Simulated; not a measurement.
Kick test of a cell of Al₃InN₄

The structure comes from a generated guess, relaxed at this level; another structure or a mixture of phases may lie lower.

These are results of an electronic-structure code, DFT PBE, scalar-relativistic, plane waves, PAW, not measurements. Plane waves to 420 eV, a k mesh through Γ of 10×10×10 on the computed 8-atom cell and Gaussian smearing (0.02 eV); no spin polarisation.

The cell below (8 atoms, space group I4/mmm (No. 139)) is relaxed within its symmetry.

```
Al In N
1.0
    -2.15074    2.15074    4.21650
     2.15074   -2.15074    4.21650
     2.15074    2.15074   -4.21650
Al In N
3 1 4
Direct
  0.75000 0.25000 0.50000
  0.50000 0.50000 0.00000
  0.25000 0.75000 0.50000
  0.00000 0.00000 0.00000
  0.73214 0.73214 0.00000
  0.50000 0.00000 0.50000
  0.26786 0.26786 0.00000
  0.00000 0.50000 0.50000
```

For the test it was strained at random (σ = 1.5 % a component), the atoms were moved at random (σ = 0.15 Å), and all was relaxed again on a coarse 4×4×4 mesh (in the run’s order of axes) with 0.10 eV smearing, with no symmetry imposed.

Q: Is the structure stable against such a distortion?

A: It returns, within 1 meV/atom of the unmoved cell on that mesh and with the same symmetry when read at 0.1 Å. So it is stable against the distortions that fit this cell and that this random move excites. Modes that don't fit the cell aren't tested. Another cell of Al3InN4 relaxed alike, in P4/mmm, lies 14 meV/atom lower, so this cell isn't the stable form at this level.

Wall time of the runs with 8 atoms in the input, where recorded: PBE single point, 2.3 s; PBE cell relaxation (3 runs), 30 to 70 s each. They ran on one thread of Intel Xeon Platinum 8259CL (Skylake/Cascade Lake). Launch command: `dft run input.yaml --threads 1 --pin off --max-ram 2560MiB --backend cpu --events-out ev --progress --plain --runs-dir out`. This isn't a like-for-like benchmark. The hosts were shared, and the program was a development build.
